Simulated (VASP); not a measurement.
# InP in VASP: further runs

One slab, InP, is run at these levels: LDA; tasks: single point.

Program: VASP 6.6.1. These are calculated values, not measurements. Logs are shortened: lines on timing, memory, paths and dates and some standing lists are left out, and cuts for length are marked.

## Step 1: Starting point

The cell holds a slab with vacuum, 2 atoms: a = 4.145 Å, b = 4.145 Å, c = 28.000 Å, α = 90.00°, β = 90.00°, γ = 120.00°.

The cell was built by a generator and needn't be a form met in nature.

## Step 2: Single point, LDA

The input, INCAR:

```
SYSTEM = InP
PREC = Accurate
ENCUT = 520
EDIFF = 1E-6
ISMEAR = 0
SIGMA = 0.02
LREAL = .False.
LASPH = .True.
NELM = 100
ALGO = Fast
ISIF = 2
LWAVE = .False.
LCHARG = .False.
LDIPOL = .True.
IDIPOL = 3
DIPOL = 0.5 0.5 0.500
GGA = CA
NBANDS = 16
```

The input, KPOINTS:

```
Automatic mesh
0
Gamma
  9 9 1
  0 0 0
```

The input, POSCAR:

```
InP
1.0
    4.1450000000      0.0000000000      0.0000000000
   -2.0725000000      3.5896752987      0.0000000000
    0.0000000000      0.0000000000     28.0000000000
In P
1 1
Direct
    0.3333333333      0.6666666667      0.5000000000
    0.6666666667      0.3333333333      0.5000000000
```

Potentials or basis: VASP PAW LDA potentials, release 64 (In_d, P).

The run is started by

```bash
> cat potpaw_LDA.64/In_d/POTCAR potpaw_LDA.64/P/POTCAR > POTCAR
> mpirun -np 1 vasp_std > vasp.out
```

OUTCAR:

```text
SYSTEM = InP
   PREC = Accurate
   ENCUT = 520
   EDIFF = 1E-6
   ISMEAR = 0
   LREAL = .False.
   LASPH = .True.
   NELM = 100
   ISIF = 2
   GGA = CA

 ion  position               nearest neighbor table
   1  0.333  0.667  0.500-   2 2.39   2 2.39   2 2.39
   2  0.667  0.333  0.500-   1 2.39   1 2.39   1 2.39

  LATTYP: Found a hexagonal cell.
 ALAT       =     4.1450000000
 C/A-ratio  =     6.7551266586

  Lattice vectors:

 A1 = (   4.1450000000,   0.0000000000,   0.0000000000)
 A2 = (  -2.0725000000,   3.5896752987,   0.0000000000)
 A3 = (   0.0000000000,   0.0000000000,  28.0000000000)

Analysis of symmetry for initial positions (statically):
=====================================================================
 Subroutine PRICEL returns:
 Original cell was already a primitive cell.

 Routine SETGRP: Setting up the symmetry group for a
 hexagonal supercell.

 Subroutine GETGRP returns: Found 12 space group operations
 (whereof 12 operations were pure point group operations)
 out of a pool of 24 trial point group operations.

The static configuration has the point symmetry D_3h.

Analysis of symmetry for dynamics (positions and initial velocities):
=====================================================================
 Subroutine PRICEL returns:
 Original cell was already a primitive cell.

 Routine SETGRP: Setting up the symmetry group for a
 hexagonal supercell.

 Subroutine GETGRP returns: Found 12 space group operations
 (whereof 12 operations were pure point group operations)
 out of a pool of 24 trial point group operations.

The dynamic configuration has the point symmetry D_3h.

 Subroutine INISYM returns: Found 12 space group operations
 (whereof 12 operations are pure point group operations),
 and found     1 'primitive' translations

----------------------------------------------------------------------------------------

                                     Primitive cell

  volume of cell :     416.6177

  direct lattice vectors                    reciprocal lattice vectors
     4.145000000  0.000000000  0.000000000     0.241254524  0.139288364  0.000000000
    -2.072500000  3.589675299  0.000000000     0.000000000  0.278576728  0.000000000
     0.000000000  0.000000000 28.000000000     0.000000000  0.000000000  0.035714286

  length of vectors
     4.145000000  4.145000000 28.000000000     0.278576728  0.278576728  0.035714286

  position of ions in fractional coordinates (direct lattice)
     0.333333333  0.666666667  0.500000000
     0.666666667  0.333333333  0.500000000

  ion indices of the primitive-cell ions
   primitive index   ion index
                 1           1
                 2           2

----------------------------------------------------------------------------------------

 KPOINTS: Automatic mesh

Automatic generation of k-mesh.
 Grid dimensions read from file:
 generate k-points for:    9    9    1

 Generating k-lattice:

  Cartesian coordinates                     Fractional coordinates (reciprocal lattice)
     0.026806058  0.015476485  0.000000000     0.111111111  0.000000000  0.000000000
     0.000000000  0.030952970  0.000000000     0.000000000  0.111111111  0.000000000
     0.000000000  0.000000000  0.035714286     0.000000000  0.000000000  1.000000000

  Length of vectors
     0.030952970  0.030952970  0.035714286

  Shift w.r.t. Gamma in fractional coordinates (k-lattice)
     0.000000000  0.000000000  0.000000000

 Subroutine IBZKPT returns following result:
 ===========================================

 Found     12 irreducible k-points:

 Following reciprocal coordinates:
            Coordinates               Weight
  0.000000  0.000000  0.000000      1.000000
  0.111111  0.000000  0.000000      6.000000
  0.222222  0.000000  0.000000      6.000000
  0.333333  0.000000  0.000000      6.000000
  0.444444  0.000000  0.000000      6.000000
  0.111111  0.111111  0.000000      6.000000
  0.222222  0.111111  0.000000     12.000000
  0.333333  0.111111  0.000000     12.000000
  0.444444  0.111111  0.000000      6.000000
  0.222222  0.222222  0.000000      6.000000
  0.333333  0.222222  0.000000     12.000000
  0.333333  0.333333  0.000000      2.000000
   k-points           NKPTS =     12   k-points in BZ     NKDIM =     12   number of bands    NBANDS=     16
   number of dos      NEDOS =    301   number of ions     NIONS =      2
   total plane-waves  NPLWV = 215040
   dimension x,y,z NGX =    32 NGY =   32 NGZ =  210
   dimension x,y,z NGXF=    64 NGYF=   64 NGZF=  420
   ions per type =               1   1
   NGX,Y,Z   is equivalent  to a cutoff of  12.83, 12.83, 12.47 a.u.
   NGXF,Y,Z  is equivalent  to a cutoff of  25.67, 25.67, 24.94 a.u.
 SYSTEM =  InP
   PREC   = accura    normal or accurate (medium, high low for compatibility)
   ISTART =      0    job   : 0-new  1-cont  2-samecut
   ICHARG =      2    charge: 1-file 2-atom 10-const
   ISPIN  =      1    spin polarized calculation?
   LNONCOLLINEAR =      F non collinear calculations
   LSORBIT =      F    spin-orbit coupling
   LASPH  =      T    aspherical Exc in radial PAW
   ENCUT  =  520.0 eV  38.22 Ry    6.18 a.u.   7.71  7.71 52.06*2*pi/ulx,y,z
   NELM   =    100;   NELMIN=  2; NELMDL= -5     # of ELM steps
   EDIFF  = 0.1E-05   stopping-criterion for ELM
   LREAL  =      F    real-space projection
   EDIFFG = 0.1E-04   stopping-criterion for IOM
   NSW    =      0    number of steps for IOM
   IBRION =     -1    ionic relax: 0-MD 1-quasi-New 2-CG
   NFREE  =      0    steps in history (QN), initial steepest desc. (CG)
   ISIF   =      2    stress and relaxation
   ISYM   =      2    0-nonsym 1-usesym 2-fastsym
   POTIM  = 0.5000    time-step for ionic-motion
   TEBEG  =    0.0;   TEEND  =   0.0 temperature during run
   PSTRESS=    0.0 pullay stress
   NELECT =      18.0000    total number of electrons
   NUPDOWN=      -1.0000    fix difference up-down
   EMIN   =  10.00;   EMAX   =-10.00  energy-range for DOS
   EFERMI =   0.00;   METHOD = LEGACY
   ISMEAR =     0;   SIGMA  =   0.02  broadening in eV -4-tet -1-fermi 0-gaus
   EFERMI_NEDOS =   21; number of points for ismear=-14 and -15
   IALGO  =     68    algorithm
   IMIX   =      4    mixing-type and parameters
     AMIX     =   0.40;   BMIX     =  1.00
     AMIX_MAG =   1.60;   BMIX_MAG =  1.00
  volume/ion in A,a.u.               =     208.31      1405.74
  Fermi-wavevector in a.u.,A,eV,Ry     =   0.574451  1.085555  4.489842  0.329994
  Thomas-Fermi vector in A             =   1.616145
   LORBIT       =      0    0 simple, 1 ext, 2 COOP (PROOUT), +10 PAW based schemes
   GGA     = CA    functional components
   LHFCALC =     F    Hartree Fock is set to
   AEXX    =    0.0000 exact exchange contribution
   IVDW    =     0    specifies the selected vdW correction
   LEPSILON=     F    determine dielectric tensor
   LRPA    =     F    only Hartree local field effects (RPA)
 non-spin polarized calculation
 RMM-DIIS sequential band-by-band and
 Gauss-broadening in eV      SIGMA  =   0.02
  energy-cutoff  :      520.00
  volume of cell :      416.62
 maximum number of plane-waves:     11249
 NGX is ok and might be reduce to    32
   NGX = 15   NGY = 15   NGZ =105

 number of electron      18.0000001 magnetization

 dipolmoment           0.000000      0.000000     -0.000000 electrons x Angstroem

 Free energy of the ion-electron system (eV)
  ---------------------------------------------------
  ext. energy  EPLUGINS =         0.00000000
  ---------------------------------------------------
  free energy    TOTEN  =        -8.50458313 eV

  energy without entropy =       -8.50458313  energy(sigma->0) =       -8.50458313

 E-fermi :  -4.0022     XC(G=0):  -1.6068

 val. band max:       -4.1153411266   @ k =   0.3333   0.3333   0.0000
 cond. band min:      -3.3694223975   @ k =   0.0000   0.0000   0.0000
 fundamental gap:      0.7459187292
 Fermi energy:        -4.0022405557

 k-point     1 :       0.0000    0.0000    0.0000
  band No.  band energies     occupation
      1     -18.6064      2.00000
      2     -18.4658      2.00000
      3     -18.4658      2.00000
      4     -18.2665      2.00000
      5     -18.2665      2.00000
      6     -14.6407      2.00000
[... 8 lines left out ...]
     15       1.2538      0.00000
     16       1.5095      0.00000

 k-point     2 :       0.1111    0.0000    0.0000
  band No.  band energies     occupation
      1     -18.6029      2.00000
      2     -18.4608      2.00000
      3     -18.4535      2.00000
      4     -18.2708      2.00000
      5     -18.2674      2.00000
      6     -14.5352      2.00000
[... 8 lines left out ...]
     15       1.3985      0.00000
     16       1.5743      0.00000

 k-point     3 :       0.2222    0.0000    0.0000
  band No.  band energies     occupation
      1     -18.6027      2.00000
      2     -18.4403      2.00000
      3     -18.4221      2.00000
      4     -18.2817      2.00000
      5     -18.2697      2.00000
      6     -14.2263      2.00000
[... 8 lines left out ...]
     15       1.8347      0.00000
     16       2.1956      0.00000

 k-point     4 :       0.3333    0.0000    0.0000
  band No.  band energies     occupation
      1     -18.6126      2.00000
      2     -18.4086      2.00000
      3     -18.3857      2.00000
      4     -18.2940      2.00000
      5     -18.2723      2.00000
      6     -13.7609      2.00000
[... 8 lines left out ...]
     15       2.6682      0.00000
     16       2.9416      0.00000
[... 96 lines left out ...]
 k-point    10 :       0.2222    0.2222    0.0000
  band No.  band energies     occupation
      1     -18.5949      2.00000
      2     -18.4217      2.00000
      3     -18.3677      2.00000
      4     -18.2953      2.00000
      5     -18.2776      2.00000
      6     -13.5038      2.00000
[... 8 lines left out ...]
     15       2.9782      0.00000
     16       3.0029      0.00000

 k-point    11 :       0.3333    0.2222    0.0000
  band No.  band energies     occupation
      1     -18.5900      2.00000
      2     -18.4032      2.00000
      3     -18.3648      2.00000
      4     -18.2987      2.00000
      5     -18.2816      2.00000
      6     -13.1194      2.00000
[... 8 lines left out ...]
     15       3.8341      0.00000
     16       3.9610      0.00000

 k-point    12 :       0.3333    0.3333    0.0000
  band No.  band energies     occupation
      1     -18.5786      2.00000
      2     -18.4006      2.00000
      3     -18.3708      2.00000
      4     -18.2972      2.00000
      5     -18.2856      2.00000
      6     -12.9645      2.00000
[... 8 lines left out ...]
     15       3.5750      0.00000
     16       4.1241      0.00000

------------------------ aborting loop because EDIFF is reached ----------------------------------------

 vacuum level on the upper side and lower side of the slab       (xc-potential included)        -0.006        -0.006

  FORCE on cell =-STRESS in cart. coord.  units (eV):
  Direction    XX          YY          ZZ          XY          YZ          ZX
  --------------------------------------------------------------------------------------
  -------------------------------------------------------------------------------------
  Total        0.5896872      0.5896872     -0.0154732      0.0000000      0.0000000      0.0000000
  in kB        2.2677469      2.2677469     -0.0595051      0.0000000      0.0000000      0.0000000
  external PRESSURE =       1.4919962 kB  Pullay stress =       0.0000000 kB

 VOLUME and BASIS-vectors are now :
 -----------------------------------------------------------------------------
  energy-cutoff  :      520.00
  volume of cell :      416.62
      direct lattice vectors                 reciprocal lattice vectors
     4.145000000  0.000000000  0.000000000     0.241254524  0.139288364  0.000000000
    -2.072500000  3.589675299  0.000000000     0.000000000  0.278576728  0.000000000
     0.000000000  0.000000000 28.000000000     0.000000000  0.000000000  0.035714286

 POSITION                                       TOTAL-FORCE (eV/Angst)
 -----------------------------------------------------------------------------------
     -0.00000      2.39312     14.00000        -0.000000      0.000000      0.000000
      2.07250      1.19656     14.00000         0.000000     -0.000000      0.000000
 -----------------------------------------------------------------------------------
    total drift:                               -0.000001      0.000001     -0.000000

  FREE ENERGIE OF THE ION-ELECTRON SYSTEM (eV)
  ---------------------------------------------------
  free  energy   TOTEN  =        -8.5045831305 eV

  energy  without entropy=       -8.5045831305  energy(sigma->0) =       -8.50458313

 vacuum level on the upper side and lower side of the slab         1.220         1.220
```

Run time: 5 min. Hardware: 1 thread of Intel Xeon Platinum 8375C at 2.90GHz (Ice Lake), shared host; peak memory 0.4 GiB.

Results:

```
Free energy            : -8.5046 eV
Band gap on the k mesh : 0.75 eV, indirect (least direct gap 1.27 eV)
```

Caveat: spin-orbit coupling is left out, which moves the levels of the heavy elements.

## Step 3: Single point, LDA

This run uses another cell than the first one, of 201.73 Å³/atom, 0.968 times its volume.

The input, INCAR:

```
SYSTEM = InP
  PREC = Accurate
  ENCUT = 520
  EDIFF = 1E-6
  ISMEAR = 0
  SIGMA = 0.02
  LREAL = .False.
  LASPH = .True.
  NELM = 100
  ALGO = Fast
  ISIF = 2
  LWAVE = .False.
  LCHARG = .False.
  LDIPOL = .True.
  IDIPOL = 3
  DIPOL = 0.5 0.5 0.500
  GGA = CA
  NBANDS = 16
```

KPOINTS is that of step 2.

The input, POSCAR:

```
InP
1.0
    4.0790000000      0.0000000000      0.0000000000
   -2.0395000000      3.5325176220      0.0000000000
    0.0000000000      0.0000000000     28.0000000000
In P
1 1
Direct
    0.3333333333      0.6666666667      0.5153035714
    0.6666666667      0.3333333333      0.4846964286
```

Potentials or basis: VASP PAW LDA potentials, release 64 (In_d, P).

The run is started by

```bash
> cat potpaw_LDA.64/In_d/POTCAR potpaw_LDA.64/P/POTCAR > POTCAR
> mpirun -np 1 vasp_std > vasp.out
```

Wall time 4.7 min (1 thread of Intel Xeon Platinum 8375C at 2.90GHz (Ice Lake), shared host); peak memory 0.34 GiB.

Results (log left out):

| Item | Value |
| --- | --- |
| Free energy | -8.3760 eV |
| Largest force | 1.018 eV/Å |
| Band gap on the k mesh | 1.15 eV, indirect (least direct gap 1.31 eV) |

Forces in eV/Å, atoms in the order of the input:
```
In   0.000  0.000 -1.018
P    0.000  0.000  1.018
```

Levels at points of the mesh, in eV from the valence-band top:
| k point | band 6 | band 7 | band 8 | band 9 | band 10 | band 11 | band 12 | band 13 |
| --- | --- | --- | --- | --- | --- | --- | --- | --- |
| (0.00, 0.00, 0.00) | -10.41 | -3.01 | 0.00 | 0.00 | 1.31 | 2.65 | 4.18 | 4.65 |

Caveat: spin-orbit coupling is left out, which moves the levels of the heavy elements.
